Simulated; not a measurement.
What DFT gives for KZnP

```
K Zn P
1.0
     4.21283    0.00000    0.00000
    -2.10642    3.64842    0.00000
     0.00000    0.00000   10.19247
K Zn P
2 2 2
Cartesian
  0.0000 0.0000 0.0000
  0.0000 0.0000 5.0962
  -0.0002 2.4324 7.6444
  2.1062 1.2160 2.5481
  -0.0002 2.4324 2.5481
  2.1062 1.2160 7.6444
```

Level: r2SCAN, no spin polarisation; 500 eV; 7×7×3 Γ-centred mesh; gaussian occupations (width 0.1238 eV); the program, fixed geometry.

(1) Is it stable against the elements?

(2) Give the Bader charges.

(3) Which orbitals make up the band edges?

(4) Is there a gap, and of what kind?

(5) Is the cell too large or too small?

Origin: a known structure type with other elements, at an estimated volume, so it need not be a known compound.

Answers

(1) -0.56 eV an atom against the elements' usual phases (free molecules for gases, crystals otherwise, with no correction for O₂ or N₂), so it is bound against them; other compounds may still compete. Relaxing would lower it.

(2) Bader charges in e: K +0.78, Zn +0.45, P -1.23. In the mean K gives up most and P takes most.

(3) Within 0.7 eV of the edges, the states project mainly on P p (89 %) below the gap and on P s (35 %), K s (25 %) and Zn s (23 %) above it.

(4) The gap is 1.13 eV, direct at the points sampled.

(5) The pressure is -3.5 GPa (compression positive), so with the atoms held at these fractions the cell would first shrink. The principal stresses -4.8, -4.8, -0.9 GPa differ, so its shape would change too.

The run behind this (6 atoms in its input) took 47 s of wall time on one thread (processor not recorded). The program was a development build.
